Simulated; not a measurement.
Theory: DFT PBE, scalar-relativistic, plane waves, PAW. Several structures of Hg2I from a search were relaxed, and the powder pattern of one of them was computed from 10° to 70° in 2θ (λ = 1.5406 Å).

Cu Kα1 powder pattern (kinematic, no thermal factors).
```tsv
2θ (°)	relative intensity
14.11	19
18.33	26
23.40	6
27.43	39
28.44	2
30.39	57
30.82	13
32.64	51
32.78	100
37.15	23
38.30	4
42.10	13
43.77	21
43.83	3
44.94	12
46.03	4
46.22	2
47.34	18
47.83	5
47.85	16
48.72	3
49.74	12
50.14	2
50.22	2
52.43	13
54.49	5
55.88	7
56.16	1
57.08	6
57.29	6
57.74	19
58.72	13
58.85	3
59.54	2
62.87	1
64.53	8
65.39	3
65.60	7
66.84	12
67.92	4
68.39	9
68.57	1
68.71	1
69.59	6
```

Question: Which structure gives it?
A.

Space group P-3m1 (No. 164). a = 4.421 Å, b = 4.421 Å, c = 5.831 Å, α = 90.00°, β = 90.00°, γ = 120.00°
```json
{"atom": "Hg", "site": "2d", "symmetry": "3m.", "x": "0.3333", "y": "0.6667", "z": "0.3663"}
{"atom": "I", "site": "1a", "symmetry": "-3m.", "x": "0.0000", "y": "0.0000", "z": "0.0000"}
```

B.

Space group Cmcm (No. 63). a = 4.133 Å, b = 12.543 Å, c = 7.598 Å, α = 90.00°, β = 90.00°, γ = 90.00°
| atom | site | symmetry | x | y | z |
| --- | --- | --- | --- | --- | --- |
| Hg | 4a | 2/m.. | 0.0000 | 0.0000 | 0.5000 |
| Hg | 4c | m2m | 0.5000 | 0.1085 | 0.2500 |
| I | 4c | m2m | 0.0000 | 0.2877 | 0.2500 |

C.

Space group P6_3mc (No. 186). a = 4.346 Å, b = 4.346 Å, c = 12.253 Å, α = 90.00°, β = 90.00°, γ = 120.00°
| atom | site | symmetry | x | y | z |
| --- | --- | --- | --- | --- | --- |
| Hg | 2b | 3m. | 0.3333 | 0.6667 | 0.3232 |
| Hg | 2a | 3m. | 0.0000 | 0.0000 | 0.6871 |
| I | 2b | 3m. | 0.3333 | 0.6667 | 0.9898 |

Answer: B. Its strongest line, at 2θ = 32.78°, has d = λ/(2 sin θ) = 2.730 Å and is the (1 1 2) reflection of the conventional Cmcm cell with a = 4.133 Å, b = 12.543 Å, c = 7.598 Å. The others have their strongest lines at 27.8° (P6_3mc); 27.9° (P-3m1). In energy it lies 78 meV/atom above the lowest of those shown.

These are computed cells and needn't be stable.

Time and hardware: 3 of the runs behind this (PBE cell relaxation; inputs of 3 to 6 atoms) took 60 s to 4.9 min of wall time each, on one thread of Arm Neoverse V2. Launch command: `dft run input.yaml --threads 1 --pin off --max-ram 2560MiB --backend cpu --events-out ev --progress --plain --runs-dir out`. The hosts were shared, so the times are rough. The program was a development build.
